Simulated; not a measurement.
Input

```yaml
crystal:
  lattice:
    - [-1.5917975175, 1.5917975175, 1.5917975175]
    - [1.5917975175, -1.5917975175, 1.5917975175]
    - [1.5917975175, 1.5917975175, -1.5917975175]
  atoms:
    - { symbol: Pt, position: [0.0, 0.0, 0.0] }
hamiltonian:
  xc: rpbe
  pseudopotentials:
    kind: paw
    paw:
      Pt: "pseudopotentials/Pt.paw"
basis:
  ecutwfc: 420
  fft_grid_basis: typed
kpoints:
  mp_grid: { grid: [23, 23, 23], shift: [0, 0, 0] }
magnetization:
  spin_polarized: false
scf:
  occupations: { method: fermi_dirac, width: 0.1 }
```

and its output:

```
Engine: dft, x86_64-unknown-linux-gnu
Pseudopotentials: kind: paw
Pseudopotential: Pt, paw, valence charge 18, recommended cutoff 420 eV (normal) 
Functional definition: RPBE
  parameter kappa = 0.804
  parameter beta = 0.06672455060314922
  exchange = rpbe_x(kappa = kappa, mu = beta*pi^2/3)
  correlation = pbe_c(beta = beta)
Crystal: 1 atoms, lattice volume = 16.133 Å³
Basis set: ecut = 420 eV, 321 PW (Γ)
Bands: 13, of which v1, the nominal top of the filled ones, is band 9 counted from 1 (8 counted from 0)
Symmetry: 48 space group operations
Space group: Im-3m (ITA 229), of the structure as read, at distance tolerance 2.5e-5 Å
k-points: 364 of 12167
Non-local potential: Pt, projectors of the file, l = 0: 3, l = 1: 2, l = 2: 2, l = 3: 1
PAW form: soft (Blöchl's): semilocal exchange-correlation on the pseudo side does not see the compensation charge
PAW frozen core: Pt, regenerated for the run's functional, and the local potential with it (the file was generated under x = pbe(κ = 0.804, μ = 0.2195149727645171), c = pbe(β = 0.06672455060314922))
PAW one-centre angular grid: Pt, 590 points (default); XC on 64 Gauss nodes
Initial density: superposition of atomic densities (neutral atoms: chi_scale 0, normalization atom), corrected by the library's trained network
Initial wavefunctions: pseudopotential atomic-orbital guess
Functional: x = rpbe, c = pbe(β = 0.06672455060314922)
SCF iter   1: F=—  HF=-12536.715436 eV  |F-HF|=—  |Δ(HF+E_count)|=         —  Δρ=5.39e-3  dr2=3.45e-3  ethr=1.77e-3  ⟨swp⟩=5.0  Hψ=25586  notcnv=0
SCF iter   2: F=—  HF=-12536.715168 eV  |F-HF|=—  |Δ(HF+E_count)|=   2.69e-4  Δρ=2.07e-3  dr2=2.84e-4  ethr=1.92e-5  ⟨swp⟩=2.4  Hψ=9646  notcnv=0
SCF iter   3: F=—  HF=-12536.715226 eV  |F-HF|=—  |Δ(HF+E_count)|=   5.78e-5  Δρ=1.09e-3  dr2=3.89e-5  ethr=1.58e-6  ⟨swp⟩=2.1  Hψ=6570  notcnv=0
SCF iter   4: F=—  HF=-12536.715306 eV  |F-HF|=—  |Δ(HF+E_count)|=   8.09e-5  Δρ=6.66e-5  dr2=1.52e-7  ethr=2.16e-7  ⟨swp⟩=2.1  Hψ=6676  notcnv=0
iter 5 did not close the SCF: its close was put off for the readings that it lacked (scf_convergence_deferred on its scf_iter line)
SCF iter   5: F=-12536.715307 eV  HF=-12536.715307 eV  |F-HF|=1.12e-9  |Δ(HF+E_count)|=   5.37e-7  Δρ=1.07e-5  dr2=5.22e-9  ethr=8.45e-10  ⟨swp⟩=2.0  Hψ=7924  notcnv=0
SCF iter   6: F=-12536.715307 eV  HF=-12536.715307 eV  |F-HF|=1.60e-10  |Δ(HF+E_count)|=  4.44e-10  Δρ=1.83e-6  dr2=2.14e-10  ethr=2.90e-11  ⟨swp⟩=1.0  Hψ=14223  notcnv=0
SCF 1 converged in 6 iterations: F = -12536.715307 eV  dr2 = 2.14e-10
SCF converged after 6 iterations
Free energy (F): -12536.715307 eV
Harris-Foulkes:  -12536.715307 eV  (|F-HF|=1.60e-10)
Internal energy: -12536.682542 eV  (E = F + TS)
E sigma→0 (E₀):  -12536.698925 eV
Entropy (-TS):   -0.032765 eV (-32.765 meV/atom)
Fermi energy:    21.294664 eV
--- Per-component energies (eV) ---
  E_band       = -156.666467
  E_kinetic    = 636.810284
  E_local      = -1551.051721  (includes V_loc(G=0)·N_el)
  E_nonlocal   = 199.463756
  E_hartree    = 573.917743
  E_xc         = -261.542968
  E_vxc        = -302.072993  (∫ρ·V_xc dr)
  E_paw        = -9467.636145  (= ΣΔE_a)
  E_vpaw       = -287.652047  (= ΣTr[D̂ρ^β])
  E_aug_tail   = 0.000195  (compensation charges beyond the density's cutoff)
  E_ewald      = -2666.606364
  E_core_change = -0.037321  (= ΣΔE_core)
  E_smearing   = -0.032765  (= −TS)
  E_closure    = -0.000000  (closes the sum)
  Σ components = -12536.715307   (vs F -12536.715307, Δ=0.00e0)
```

Timing: the run behind this needed 1.1 s (wall time) on 2 threads (processor not recorded). The program was a development build.
